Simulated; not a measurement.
zincblende-structured ThAs

Level of theory: DFT, PBE with spin–orbit coupling, two-component spinors; plane waves to 420 eV with PAW datasets, Γ-centred 10×10×10 mesh, 0.05 eV Gaussian smearing. The datasets are the program's generated set soft_2.

```xyz
2
Lattice="0.0000 3.3144 3.3144 3.3144 0.0000 3.3144 3.3144 3.3144 0.0000" Properties=species:S:1:pos:R:3 pbc="T T T"
Th    0.0000    0.0000    0.0000
As    1.6572    1.6572    1.6572
```

The start was a prototype's sites filled with these elements. The Crystallography Open Database lists the compound in space group Fm-3m (rock salt), so this is a trial structure.

The cell has space group F-43m (read at 0.01 Å). In it the stress is -0.14, -0.14, -0.14, 0.00, 0.00, 0.00 GPa and the largest force component 0.000 eV/Å. Each change below starts from this cell, without further relaxation. Stress is in GPa, positive in compression, in the order xx, yy, zz, yz, xz, xy; energies are counted from the cell above and are free energies with the smearing's entropy, which match forces and stress in a metal.

Problem. What happens when atom 2 (As) is moved by 0.08 Å along x?

Solution. The energy changes by 21.1 meV per cell, and the force on it along the shift is -0.525 eV/Å (−F/u = 6.56 eV/Å²). Stress: -0.08, 0.03, 0.03, -1.91, 0.00, 0.00.
| atom | Fx (eV/Å) | Fy | Fz |
| --- | --- | --- | --- |
| Th1 | 0.525 | 0.000 | 0.000 |
| As2 | -0.525 | 0.000 | 0.000 |
In a harmonic crystal the energy would rise by −½F·u = ½ × 6.56 × 0.08² eV = 21.0 meV, which matches.

Problem. What stress follows from an engineering strain of -1 % in yy, atoms carried along?

Solution. 0.45, 0.53, 0.45, 0.00, 0.00, 0.00 GPa; the energy changes by 0.9 meV per cell.
The change of the stress over the strain gives a clamped-atom stiffness of about 67 GPa for this component, a secant value that lies under the elastic constant in tension and over it in compression, by several per cent for each per cent of strain.

Timing: 3 timed runs behind this (inputs of 2 atoms) took 25 to 43 s of wall time each, on 4 threads (processor not recorded). The program was a development build.
